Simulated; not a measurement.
Level: r2SCAN, no spin polarisation; 500 eV; 3×2×5 (shifted by 0.5, 0, 0 steps) mesh; fermi-dirac occupations (width 0.1 eV); the program, fixed geometry.

Computed maps in the lattice plane spanned by a (left to right, 8.22 Å, 25 points from zero) and b (bottom to top, 9.25 Å, 26 points from zero), 92° apart, at height 0.237 along c. The fields are smooth PAW ones with compensation charges, not the true ones near nuclei.

Valence density. Digits on a logarithmic scale: 0 up to 0.03 e/Å³, each further digit a factor of 1.6, 9 from 1.3 e/Å³ up:
```
3333332112344443346888865
2212211124567765335677654
2211100135788886433455443
4332100246886787532233344
6653200247885787531123456
8865311246888887421124678
8886421235788875310135788
4886421234556543100135885
7886422233333321000135787
8865333444432100000124688
7643345666542100111123567
4322457888753212222212234
1112478878864334443311111
0002578638865457776421000
0002578888765689998631000
0002467887655799999742000
1111345665445799999742100
1122233433334799999642101
2234443321123579987531011
3466765321012356654321112
4689997531011233333333223
5899998631001112223455544
6999999631000111235677765
6899998531000001247888876
6689986420000001357876886
5556654210112211357877876
```

ELF. Ten even steps from '0' (0.00) to '9' (0.92):
```
2111110001578751048988886
0000000015899986116898752
0000000048998898401565310
4420000169940089710111012
8875100169910089820001368
9998400158973699720014799
1799610026899998510037982
0299610002467875100048950
0598300010112320000038980
8996102443100000000016999
9861037887631000000002799
7510278888863100000000267
1001698426885212221000001
0003898004985234443210000
0002899758984344345420000
0001699999863341014541000
0000158998632430504541000
0000012454212442135541000
0012321100001345555520000
0244555310000134443100000
2454455530000001110122100
2431135540000000003788742
3421115530000000038999984
3431135420000000179987897
4344443200000000289810698
4223332000012100179822787
```

The cell is BiSBr. Which atoms lie within 0.2 Å of this plane, and where (fractions of a and b)?

Bi at (0.14, 0.12), Bi at (0.64, 0.36), S at (0.82, 0.02), S at (0.31, 0.47), Br at (0.49, 0.82), Br at (0.99, 0.69). The whole cell:
```xyz
12
Lattice="8.2134 -0.1648 0.1489 -0.1993 9.2436 -0.3866 0.0745 -0.1598 4.0471" Properties=species:S:1:pos:R:3 pbc="T T T"
Bi    1.1560    1.0320    1.0274
Bi    6.9770    7.6613    3.0157
Bi    5.1830    3.1489    0.9155
Bi    2.7441    5.8852    2.9977
S     6.7668    0.0560    0.9142
S     1.5279    8.8440    2.7166
S     2.4501    4.2181    0.8845
S     5.8928    4.7846    2.8708
Br    3.8613    7.4617    0.8393
Br    4.3806    1.3358    2.9146
Br    7.9745    6.1522    0.8412
Br    0.0716    2.6929    2.9395
```

Origin: a known structure type with other elements, at an estimated volume, so it need not be a known compound. Caveats: atoms or cell far from equilibrium.

Timing: the run behind this (12 atoms in its input) took 2.4 min of wall time on one thread (processor not recorded). The program was a development build.
